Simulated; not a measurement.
## What a trial cell of Al3Au relaxes into

The calculation used an electronic-structure code, DFT PBE, scalar-relativistic, plane waves, PAW. Cutoff 420 eV, Γ-centred k mesh, Gaussian smearing, no spin polarisation in the final step.

Al3Au was placed on the BiF3 (D0_3) structure type (Fm-3m, No. 225), with Au in place of Bi, Al in place of F, at a guessed volume.

```
Al Au
1.0
     0.00000    3.28987    3.28987
     3.28987    0.00000    3.28987
     3.28987    3.28987    0.00000
Al Au
3 1
Direct
  0.50000 0.50000 0.50000
  0.25000 0.25000 0.25000
  0.75000 0.75000 0.75000
  0.00000 0.00000 0.00000
```

Cell and atoms relax at zero pressure; the relaxation can't lower the symmetry of the start.

The zero of energy is the elements' standard structures at the same level; no fitted shifts are applied.

(1) Which crystal results?

(2) What are its volume, energy, density and gap?

## Answers

(1) It keeps Fm-3m (No. 225). The result has the BiF3 (D0_3) structure. Conventional cell: a = 6.514 Å. Al on Wyckoff site b (1 atom of the primitive cell) is coordinated by 8 Al at 2.82 Å and 6 Au at 3.26 Å; Al on Wyckoff site c (2 atoms of the primitive cell) has 4 Al at 2.82 Å, 4 Au at 2.82 Å and 6 Al at 3.26 Å; Au is coordinated by 8 Al at 2.82 Å and 6 Al at 3.26 Å.

```cif
data_structure
_symmetry_space_group_name_H-M 'Fm-3m'
_symmetry_Int_Tables_number 225
_cell_length_a 6.5138
_cell_length_b 6.5138
_cell_length_c 6.5138
_cell_angle_alpha 90.000
_cell_angle_beta 90.000
_cell_angle_gamma 90.000
_cell_volume 276.38
loop_
_atom_site_label
_atom_site_type_symbol
_atom_site_symmetry_multiplicity
_atom_site_Wyckoff_symbol
_atom_site_fract_x
_atom_site_fract_y
_atom_site_fract_z
_atom_site_occupancy
Al1 Al 4 b 0.50000 0.00000 0.00000 1
Al2 Al 8 c 0.25000 0.75000 0.75000 1
Au1 Au 4 a 0.00000 0.00000 0.00000 1
```

(2) The volume per atom is 17.27 Å³. The density is 6.68 g/cm³. The energy over the elements is -0.01 eV/atom. The gap on the 12×12×12 mesh is 0 eV (a metal).

The final run used a 12×12×12 mesh on its 4-atom cell and 0.10 eV smearing. For metals, differences of a few meV/atom aren't resolved. Spin–orbit coupling is left out. A structure relaxed within its symmetry needn't be a true minimum. The steps took roughly 50 core-seconds in all.

Cost: 2 runs of about 0.89 core-minutes in all, on Arm Neoverse N1 (shared hosts).